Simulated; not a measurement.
# Structure search: one Cd₂S candidate

All numbers below come from DFT PBE, scalar-relativistic, plane waves, PAW. Cutoff 420 eV, Gaussian smearing, Γ-centred meshes. Cell and atoms relax first on a coarse mesh, the cell is then made exact in the group found at 0.06 to 0.08 Å, and last on a converged mesh; the steps can't lower the symmetry of their start. No spin polarisation.

Recipe of this trial structure of Cd₂S: random cell by space group and Wyckoff sites (Cmmm, No. 65). Its size is a rough estimate.

```cif
data_structure
_symmetry_space_group_name_H-M 'Cmmm'
_symmetry_Int_Tables_number 65
_cell_length_a 4.8988
_cell_length_b 7.9904
_cell_length_c 4.3873
_cell_angle_alpha 90.000
_cell_angle_beta 90.000
_cell_angle_gamma 90.000
_cell_volume 171.74
loop_
_atom_site_label
_atom_site_type_symbol
_atom_site_symmetry_multiplicity
_atom_site_Wyckoff_symbol
_atom_site_fract_x
_atom_site_fract_y
_atom_site_fract_z
_atom_site_occupancy
Cd1 Cd 4 i 0.50000 0.16514 0.00000 1
S1 S 2 c 0.50000 0.00000 0.50000 1
```

Formation energies are uncorrected and refer to the elements' standard structures at the same level.

Task: Which structure results?

Result: The symmetry stays Cmmm (No. 65). The volume per atom shrinks by 3.9 %, from 28.6 to 27.5 Å³. The shortest distance goes from 2.56 Å (Cd–S) to 2.59 Å (Cd–S). Conventional cell: a = 3.797 Å, b = 11.303 Å, c = 3.845 Å. Around Cd lie 2 S at 2.59 Å and 2 Cd at 2.90 Å; S has 4 Cd at 2.59 Å.

Space group Cmmm (No. 65). a = 3.797 Å, b = 11.303 Å, c = 3.845 Å, α = 90.00°, β = 90.00°, γ = 90.00°
| atom | site | symmetry | x | y | z |
| --- | --- | --- | --- | --- | --- |
| Cd | 4i | m2m | 0.0000 | 0.6532 | 0.0000 |
| S | 2c | mmm | 0.5000 | 0.0000 | 0.5000 |

Task: How does it come out in energy, and is it a metal?

Result: The formation energy is −0.160 eV/atom. The gap on the 10×10×10 mesh of the 3-atom cell is 0.10 eV.

The last run used Gaussian smearing of 0.01 eV. Kohn–Sham gaps at this level usually fall short of measured ones. The reference form of S is held partly by dispersion forces, which this level lacks. Small gaps are read on the mesh alone, and bands can cross between its points. Symmetry constrained the relaxation, so the result can be a saddle point. Another cell of the same search, in P-4m2, lies 147 meV/atom lower, so this cell isn't the stable form at this level.

Timing: 3 of the runs behind this (PBE cell relaxation; inputs of 3 to 6 atoms) needed 23 to 80 s of wall time each, on one thread of Intel Xeon 6975P-C (Granite Rapids). Launch command: `dft run input.yaml --threads 1 --pin off --max-ram 2560MiB --backend cpu --events-out ev --progress --plain --runs-dir out`. The hosts were shared, so the times are rough. The program was a development build.
